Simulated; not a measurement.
## Relaxing tungsten (simple cubic)

Theory: DFT, PBE, plane waves (420 eV) with PAW, scalar-relativistic.

k-point mesh 12×12×12, Fermi-Dirac smearing 0.1 eV, no spin polarisation. Cell and atoms relax.

Starting structure:

```
W
1.0
     2.57708    0.00000    0.00000
     0.00000    2.57708    0.00000
     0.00000    0.00000    2.57708
W
1
Direct
  0.00000 0.00000 0.00000
```

The pressure at the start is 17.6 GPa. By how much does the volume change?

From 17.12 to 18.35 Å³ per atom, 7.2 %. The final cell has a = 2.638 Å.

How much energy does the relaxation gain?

63.8 meV per atom.

Path of the relaxation (the plane waves are chosen anew near the end, which can shift the energy a little):

```csv
step,E − E(final) (meV/atom),V (Å³/atom),P (GPa),max force (eV/Å)
0,63.77,17.115,17.59,0.000
1,62.44,19.723,-13.47,0.000
2,1.34,18.500,-1.74,0.000
3,0.47,18.332,0.22,0.000
4,0.47,18.351,0.00,0.000
5,0.00,18.351,-0.02,0.000
```

The PBE relaxation behind this needed 9.2 s on one thread (processor not recorded). The program was a development build.
